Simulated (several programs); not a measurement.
**Many methods on one cell: CdI2 (2H monolayer)**

CdI2 (2H monolayer), relaxed with r2SCAN in the unnamed code, was computed with several methods. The sheet's in-plane cell has a = 4.167 Å, b = 4.167 Å (γ = 120.0°), and its outermost atoms lie 3.77 Å apart along the normal. Cd is surrounded by 6 I at 3.06 Å; I is surrounded by 3 Cd at 3.06 Å. (Calculated; spin-unpolarised; the phase may be known or hypothetical.)

```xyz
3
Lattice="4.1668 0.0000 0.0000 -2.0834 3.6085 0.0000 0.0000 0.0000 31.0780" Properties=species:S:1:pos:R:3 pbc="T T F"
Cd    0.0000    2.4057    9.0000
I     2.0834    1.2028   10.8847
I     2.0834    1.2028    7.1153
```
The sheet repeats along a and b alone.

Gaps and times are for a single point on this cell. Times are rough, from shared hosts (AMD EPYC 7R13 Processor; Arm Neoverse V1; NVIDIA H100 80GB HBM3), and each method has its own mesh and cell size. PM6 (MOPAC), PM7 (MOPAC), GFN1-xTB (tblite), GFN2-xTB (tblite) treat a cluster of cells at its zone centre, which samples few k points: where these miss a band edge, the gap comes out too large for that reason alone. Gaps from k meshes are read at a limited set of points (mesh, symmetry points, PBE's band edges), so each method's own least gap may be somewhat smaller. xTB and the PM methods were fitted mostly to molecules, and can miss a solid's gap by electronvolts. Minimal bases can be far off for gaps. Times of the plane-wave ladder aren't listed, since it ran on unlike processors and cards. GLLB-SC's gap includes the derivative discontinuity. d marks a direct gap, i an indirect one (no mark: not told apart).

| method | kind | gap (eV) | atoms computed | processor time |
| --- | --- | --- | --- | --- |
| PM6 (MOPAC) | semi-empirical | 5.11 | cluster | – |
| GFN1-xTB (tblite) | tight binding | 2.90 | cluster | – |
| GFN2-xTB (tblite) | tight binding | 3.55 | cluster | – |
| PM7 (MOPAC) | semi-empirical | 5.76 | cluster | – |
| light PBE (260 eV and a coarse mesh) | light plane-wave | 1.90 i | 3 | 6.8 s |
| PBE/single zeta (GPAW) | small basis | 2.19 d | 3 | – |
| PBE+SOC | semilocal | 1.55 i | 3 | – |
| LDA | semilocal | 1.73 i | 3 | – |
| PBE | semilocal | 1.90 i | 3 | – |
| PBE0 | hybrid | 3.50 i | 3 | – |
| Hartree-Fock | exact exchange | 8.77 i | 3 | – |
| HSE06 | hybrid | 2.80 i | 3 | – |
| r2SCAN | semilocal | 2.31 i | 3 | – |
| GLLB-SC (GPAW) | model potential | 3.00 | 3 | – |
| r2SCANh | hybrid | 2.89 i | 3 | – |
| HSE06+SOC | hybrid | 2.41 i | 3 | – |

Against HSE06 (2.80 eV) and with closed or daggered gaps left aside, the nearest gap at the points sampled is that of r2SCANh (+0.09 eV) and the farthest that of Hartree-Fock (+5.97 eV). HSE06 is only a yardstick of convenience, and nearness to it can be luck.

Only the rows marked +SOC include spin-orbit coupling.
